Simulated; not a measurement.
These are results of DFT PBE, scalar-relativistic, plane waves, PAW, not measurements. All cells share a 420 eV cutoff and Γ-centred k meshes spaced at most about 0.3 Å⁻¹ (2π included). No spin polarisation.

All energies are static (0 K, no zero-point motion).

Two relaxed structures of SrCl2:

A.

Space group Fm-3m (No. 225). a = 7.039 Å, b = 7.039 Å, c = 7.039 Å, α = 90.00°, β = 90.00°, γ = 90.00°
```json
{"atom": "Sr", "site": "4b", "symmetry": "m-3m", "x": "0.5000", "y": "0.0000", "z": "0.0000"}
{"atom": "Cl", "site": "8c", "symmetry": "-43m", "x": "0.2500", "y": "0.7500", "z": "0.7500"}
```

B.

Space group I4_1/amd:1 (No. 141). a = 5.693 Å, b = 5.693 Å, c = 14.138 Å, α = 90.00°, β = 90.00°, γ = 90.00°
```csv
atom,site,symmetry,x,y,z
Sr,4b,-4m2,0.5000,0.0000,0.2500
Cl,8e,2mm.,0.5000,0.0000,0.4571
```

Question: Which is lower in energy, and by how much?

Answer: A is lower, by 33 meV/atom. A has the fluorite type, space group Fm-3m (No. 225), 29.1 Å³/atom and a gap of 5.24 eV on its mesh; B has the anatase type, space group I4_1/amd (No. 141), 38.2 Å³/atom and a gap of 5.45 eV. Counting Cl atoms around Sr (those within 1.25 times the shortest such distance or 1.15 times the sum of covalent radii), A has Sr 8 and B has Sr 6. The denser one is the lower, and pressure would at first widen the difference. In A, Sr is surrounded by 8 Cl at 3.05 Å; around Cl lie 4 Sr at 3.05 Å and 6 Cl at 3.52 Å. In B, Sr is surrounded by 6 Cl at 2.91–2.93 Å; Cl is surrounded by 3 Sr at 2.91–2.93 Å. Origin: A, reached from a cell as deposited in COD, among other starts; B, invented.

Kohn–Sham gaps at this level usually fall short of measured ones. Cells relaxed within their symmetry can be saddle points.
